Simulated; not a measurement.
An input (plane waves, PAW) for Th₃N₄ that has something wrong with it:

```yaml
crystal:
  lattice:
    - [1.939347691789, 1.119682911907, 9.1602673281]
    - [-1.939347691789, 1.119682911907, 9.1602673281]
    - [0.0, -2.239365823813, 9.1602673281]
  atoms:
    - { symbol: Th, position: [0.0, 0.0, 0.0] }
    - { symbol: Th, position: [0.2218589691, 0.2218589691, 0.2218589691] }
    - { symbol: Th, position: [0.7781410309, 0.7781410309, 0.7781410309] }
    - { symbol: "N", position: [0.1325869385, 0.1325869385, 0.1325869385] }
    - { symbol: "N", position: [0.8674130615, 0.8674130615, 0.8674130615] }
    - { symbol: "N", position: [0.3769354801, 0.3769354801, 0.3769354801] }
    - { symbol: "N", position: [0.6230645199, 0.6230645199, 0.6230645199] }
basis:
  ecutwfc: 420
  ecutrho_ratio: 4
kpoints:
  mp_grid: { grid: [8, 8, 8] }
hamiltonian:
  xc: pbe
scf:
  occupations: { method: gaussian, width: 0.05 }
  max_iter: 75
output:
  forces: true
  stress: true
ecutwfc: 60
```

Launched as:
```sh
dft run input.yaml --threads 4 --pin off --max-ram 8192MiB --backend cpu --events-out ev --progress --plain --runs-dir out
```

Question: What is wrong with it?

Answer: A key at the top level, as another program takes it; here it belongs under basis. Against the sound input: ecutwfc: 60 (the cap on iterations is only a precaution).

What the program printed:

```
Error: YAML parse error: error: line 27 column 1: unknown field `ecutwfc`, expected one of crystal, accuracy, basis, kpoints, hamiltonian, magnetization, projection, total_charge, correlation, batch, efield, external_charges, scf, relax, neb, saddle, md, ramp, phonons, dielectric, real_time, elastic, magnetic_configurations, gw, evaluate, workflow, output, checkpoint, execution
  --> <input>:27:1
   |
```

The input was refused before any iteration. Run time: 0.02 s on 4 threads of Arm Neoverse V2 (shared host), peak memory 0.022 GiB. The run before the change (PBE, 420 eV, 8×8×8 mesh) gave:

```tsv
run	P (GPa)	gap on the mesh (eV)	cell moment (μB)	largest force component (eV/Å)
sound	0.0	1.50	–	0.006
```

The start was a prototype's sites filled with these elements; the Crystallography Open Database holds the compound in this structure.

Of that run: Semilocal functionals underestimate band gaps, commonly by a third or more.
